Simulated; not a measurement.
All numbers below come from an electronic-structure code, DFT PBE, scalar-relativistic, plane waves, PAW. All cells share a 420 eV cutoff and Γ-centred k meshes spaced at most about 0.3 Å⁻¹ (about 0.25 or finer for metals, 2π included). No spin polarisation.

Energies over the elements count from the elements' standard structures at the same level (N₂ as a molecule), with no fitted energy shifts.

These are static total energies at zero pressure. The comparison covers the computed candidates alone. Weakly bound directions are ill-defined at this level, which has no dispersion term. Spin–orbit coupling, which can matter for Sb, is left out. An odd number of electrons in the primitive cell allows no gap without spin; a larger cell or a magnetic state could open one.

A search for AlInSbN₂ gave 5 distinct relaxed structures. Coordination counts N atoms around Al, In and Sb (those within 1.25 times the shortest such distance or 1.15 times the sum of covalent radii; a plus sign parts nearer from farther groups; the shortest distance is added where it is long for a bond). Cells relaxed within their symmetry can be saddle points.

Question: What is the best candidate for AlInSbN₂?

Answer: The one with space group P3m1 (No. 156), reached from: TbZnAgAs2 type (P3m1). It has a = 3.197 Å, c = 9.416 Å, 16.7 Å³/atom, no gap on the mesh. Al has 4 N at 1.90–1.97 Å, 6 Al at 3.20 Å and 3 In at 3.39 Å; In has 3 N at 3.02 Å, 6 In at 3.20 Å and 3 Al at 3.39 Å; Sb is surrounded by 3 N at 2.19 Å; around N on its first site lie 3 Al at 1.90 Å and 3 In at 3.02 Å; 1 more site not described. Its energy over the elements is −0.15 eV/atom. It lies below the elements, which doesn't yet make it stable against other compounds or structures. An observed structure of this formula, if there is one, may be missing.

```cif
data_structure
_symmetry_space_group_name_H-M 'P 1'
_symmetry_Int_Tables_number 1
_cell_length_a 3.1969
_cell_length_b 3.1969
_cell_length_c 9.4164
_cell_angle_alpha 90.000
_cell_angle_beta 90.000
_cell_angle_gamma 120.000
_cell_volume 83.34
loop_
_atom_site_label
_atom_site_type_symbol
_atom_site_fract_x
_atom_site_fract_y
_atom_site_fract_z
_atom_site_occupancy
Al1 Al 0.00000 0.00000 0.36132 1
In1 In 0.33333 0.66667 0.05898 1
Sb1 Sb 0.66667 0.33333 0.69648 1
N1 N 0.66667 0.33333 0.31222 1
N2 N 0.00000 0.00000 0.57101 1
```

Question: How much higher is the P4/mmm structure with 26.0 Å³/atom and coordination Al 8 from 3.4 Å, In 8+8 from 4.1 Å, Sb 2 (reached from: random cell)?

Answer: 0.88 eV/atom. It has no gap on its mesh. It holds N–N pairs (shortest 1.15 Å).

Question: How much higher is the Pmm2 structure with 34.8 Å³/atom and coordination Al 2+6 from 4.4 Å, In 1+4 from 4.7 Å, Sb 2+6 from 4.5 Å (reached from: random cell)?

Answer: 0.44 eV/atom. It has no gap on its mesh. It holds Sb–Sb chains (shortest 2.93 Å) and N–N pairs as short as in free N₂ molecules (shortest 1.10 Å).
